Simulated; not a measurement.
# MoW4: balancing the decomposition

All numbers below come from DFT PBE, scalar-relativistic, plane waves, PAW. Settings: cutoff 420 eV, Γ-centred meshes spaced at most about 0.3 Å⁻¹, and about 0.25 Å⁻¹ or finer for metals (2π included), Gaussian smearing. No spin polarisation.

Formation energies are uncorrected and refer to the elements' standard structures at the same level.

Temperature and zero-point effects are left out. Spin–orbit coupling, which can matter for W, is left out.

A trial structure of MoW4 (reached from: Mo and W ordered on fcc sites; relaxed: space group I4/m (No. 87), a = 5.990 Å, c = 4.578 Å) has a formation energy of 0.375 eV/atom. At its composition the lowest mixture among the elements and 1 reference phase computed alike (others may be missing) consists of these:

```json
{"phase": "W (solid)", "source": "element", "ΔE_f (eV/atom)": "0.000"}
{"phase": "MoW (Cmmm)", "source": "Materials Project", "ΔE_f (eV/atom)": "-0.002"}
```

Task: Write the balanced decomposition and find its energy per atom, per formula unit and per mole of formula units.

Result: Balancing Mo and W gives MoW4 → 3 W + MoW. The left side holds 5 atoms, and the products take 3/5 (W) and 2/5 (MoW) of them. The mixture therefore lies at 3/5 × (0.000) + 2/5 × (-0.002) = -0.001 eV/atom. The reaction energy is -0.001 − (0.375) = -0.376 eV/atom. Times 5 atoms that is -1.880 eV per MoW4, and times 96.485 it is -181 kJ per mole of MoW4. Decomposition is downhill, so the trial structure is unstable against this mixture.
